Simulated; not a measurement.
# Zr2F: start and end of a relaxation

This trial cell of Zr2F was written down by chemical analogy (I4_1/amd, No. 141). Its size is a guess.

start.cif

```cif
data_structure
_symmetry_space_group_name_H-M 'P 1'
_symmetry_Int_Tables_number 1
_cell_length_a 5.4501
_cell_length_b 5.4501
_cell_length_c 5.4501
_cell_angle_alpha 131.810
_cell_angle_beta 131.810
_cell_angle_gamma 70.529
_cell_volume 88.12
loop_
_atom_site_label
_atom_site_type_symbol
_atom_site_fract_x
_atom_site_fract_y
_atom_site_fract_z
_atom_site_occupancy
Zr1 Zr 0.75000 0.75000 0.00000 1
Zr2 Zr 0.00000 0.50000 0.50000 1
Zr3 Zr 0.25000 0.25000 0.00000 1
Zr4 Zr 0.50000 0.00000 0.50000 1
F1 F 0.00000 0.00000 0.00000 1
F2 F 0.75000 0.25000 0.50000 1
```

Theory: DFT PBE, scalar-relativistic, plane waves, PAW. Cutoff 420 eV, Gaussian smearing, Γ-centred meshes. Cell and atoms relax first on a coarse mesh, the cell is then made exact in the group found at 0.06 to 0.08 Å, and last on a converged mesh; the steps can't lower the symmetry of their start. No spin polarisation.

end.cif

```cif
data_structure
_symmetry_space_group_name_H-M 'P 1'
_symmetry_Int_Tables_number 1
_cell_length_a 5.4904
_cell_length_b 5.4904
_cell_length_c 5.4904
_cell_angle_alpha 126.579
_cell_angle_beta 126.579
_cell_angle_gamma 78.938
_cell_volume 103.25
loop_
_atom_site_label
_atom_site_type_symbol
_atom_site_fract_x
_atom_site_fract_y
_atom_site_fract_z
_atom_site_occupancy
Zr1 Zr 0.71659 0.71659 0.00000 1
Zr2 Zr 0.03341 0.53341 0.50000 1
Zr3 Zr 0.28341 0.28341 0.00000 1
Zr4 Zr 0.46659 0.96659 0.50000 1
F1 F 0.00000 0.00000 0.00000 1
F2 F 0.75000 0.25000 0.50000 1
```

The symmetry stays I4_1/amd (No. 141). The volume per atom grows by 17.2 %, from 14.7 to 17.2 Å³. The shortest distance goes from 2.22 Å (Zr–F) to 2.40 Å (Zr–F). The ratio c/a of the conventional cell changes by a factor of 0.86.

| Property | Result |
| --- | --- |
| Volume per atom | 17.21 Å³ |
| Density | 6.48 g/cm³ |
| Formation energy | −1.15 eV/atom |
| Gap on the 10×10×10 mesh of the 6-atom cell | 0 eV (a metal) |

The zero of energy is the elements' standard structures at the same level (F₂ as a molecule); no fitted shifts are applied.

The last run used Gaussian smearing of 0.10 eV. A structure relaxed within its symmetry needn't be a true minimum. Another cell of the same search, in I4/mmm, lies 158 meV/atom lower, so this cell isn't the stable form at this level.

Wall times, where recorded: PBE single point (6 atoms), 64 s; PBE cell relaxation (3 runs, 3 to 6 atoms), 73 s to 8 min each. They ran on one thread of Intel Xeon at 2.5 GHz (Skylake/Cascade Lake). Launch command: `dft run input.yaml --threads 1 --pin off --max-ram 2560MiB --backend cpu --events-out ev --progress --plain --runs-dir out`. This isn't a like-for-like benchmark. The hosts were shared with other jobs. The program was a development build.
